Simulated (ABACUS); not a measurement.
Runs of ABACUS 3.10.1 on CoP. It takes space group P4/mmm (No. 123, tetragonal). Conventional cell: a = 2.739 Å, b = 2.739 Å, c = 2.960 Å, α = 90.00°, β = 90.00°, γ = 90.00°. Co (site symmetry 4/mmm) has 8 P at 2.44 Å and 4 Co at 2.74 Å as nearest neighbours. P (site symmetry 4/mmm) is surrounded by 8 Co at 2.44 Å and 4 P at 2.74 Å. The cell was built by a generator and needn't be a form met in nature.

| potentials or basis | cutoff (eV) | gap on the mesh (eV) | pressure (GPa) | moment (μB) |
| --- | --- | --- | --- | --- |
| PseudoDojo NC SR 0.4.1 PBE standard, plane waves | 1320 | none | 1.0 | (a) |
| PseudoDojo NC SR 0.5 PBE stringent, plane waves | 1429 | none | 0.8 | 0.57 |
| SPMS ONCV 1.0 PBE, plane waves | 1320 | none | (b) | 0.53 |
| SG15 ONCV 1.2 PBE, plane waves | 1320 | none | 1.4 | (c) |

Alike in all rows: task single point; level PBE; spin collinear, ferromagnetic start; cell as given; k mesh 7 × 7 × 6; smearing fermi-dirac 0.05 eV.

Question: Estimate the missing entries.

Answer: (a) 0.60; (b) 0.1; (c) 0.59.

Caveats: a cell with one magnetic atom can't hold antiferromagnetic order, which such compounds often take.

A gap of «none» marks a metal or a gap under the smearing width.

Time and hardware: 4 timed runs behind this (PBE single point; inputs of 2 atoms) needed 12 to 14 s of wall time each, on 4 MPI ranks of Intel Xeon 6975P-C (Granite Rapids). Launch command: `OMP_NUM_THREADS=1 mpirun -np 4 abacus > log`. The hosts were shared, so the times are rough.
